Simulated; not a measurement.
Method: DFT PBE, scalar-relativistic, plane waves, PAW. All cells share a 420 eV cutoff and Γ-centred k meshes spaced about 0.3 Å⁻¹ or finer (0.25 for metals, 2π included). No spin polarisation.

A search for Ge₂Sb₂Te relaxed 39 candidates briefly (structure types from databases with the species swapped, cells proposed by chemical analogy and random cells on Wyckoff sites, of up to 10 atoms) and refined the best few.

Energies over the elements count from the elements' standard structures at the same level, with no fitted energy shifts.

Q: What did the search find?

A: Space group Cmc2_1 (No. 36), orthorhombic, a = 12.291 Å, b = 7.330 Å, c = 7.004 Å. Around Ge lie 1 Te at 2.67 Å and 3 Sb at 2.71–2.74 Å; Sb is surrounded by 3 Ge at 2.71–2.74 Å; Te is surrounded by 2 Ge at 2.67 Å. It came from a cell proposed by chemical analogy (Cmc2_1). The next of the refined candidates lies 10 meV/atom higher, a margin that mesh noise or the functional's error could turn. Its energy over the elements is +0.07 eV/atom, and it has no gap on the mesh. Its phonons weren't computed. 6 other screened cells within 0.15 eV/atom of the leader went unrefined. 1 candidate of the short list didn't finish refining.

```cif
data_structure
_symmetry_space_group_name_H-M 'Cmc2_1'
_symmetry_Int_Tables_number 36
_cell_length_a 12.2906
_cell_length_b 7.3296
_cell_length_c 7.0044
_cell_angle_alpha 90.000
_cell_angle_beta 90.000
_cell_angle_gamma 90.000
_cell_volume 630.98
loop_
_atom_site_label
_atom_site_type_symbol
_atom_site_symmetry_multiplicity
_atom_site_Wyckoff_symbol
_atom_site_fract_x
_atom_site_fract_y
_atom_site_fract_z
_atom_site_occupancy
Ge1 Ge 8 b 0.82953 0.85371 0.29133 1
Sb1 Sb 8 b 0.63753 0.70117 0.17263 1
Te1 Te 4 a 0.50000 0.18032 0.13839 1
```

It is the lowest found for this formula, but the separate elements lie lower; larger cells weren't tried. Spin–orbit coupling, which can matter for Sb and Te, is left out. The reference form of Te is held partly by dispersion forces, which this level lacks. The runs of the search kept here took about 170 CPU minutes on Intel(R) Xeon(R) Platinum 8488C (Sapphire Rapids), a shared host. Some types were kept out of the candidates beforehand, so the set may lack a known form.

The nearest contacts are all Ge–Sb and Ge–Te, at roughly covalent lengths, and follow the linkage of silicon oxynitride, with Sb in the role of nitrogen and Te in that of oxygen. Formally this is an octet compound of Ge(IV), Sb(−III) and Te(−II). The positive energy of +0.07 eV/atom suggests that the analogy carries over the electron count but not the bond strength: Ge and Sb differ little in electronegativity, so Ge–Sb bonds gain little ionic stabilisation, and the diffuse valence orbitals of the heavier atoms overlap less effectively. Known Ge–Sb–Te phases instead pair Ge(II) and Sb(III) with telluride, which makes decomposition into GeTe, Ge and Sb a probable further downhill route.

The missing gap doesn't contradict the octet count, since weak bond polarity and broad bands can close the gap between bonding and antibonding states. Nor does it establish a metal, because PBE commonly underestimates gaps and a narrow-gap semiconductor remains possible.
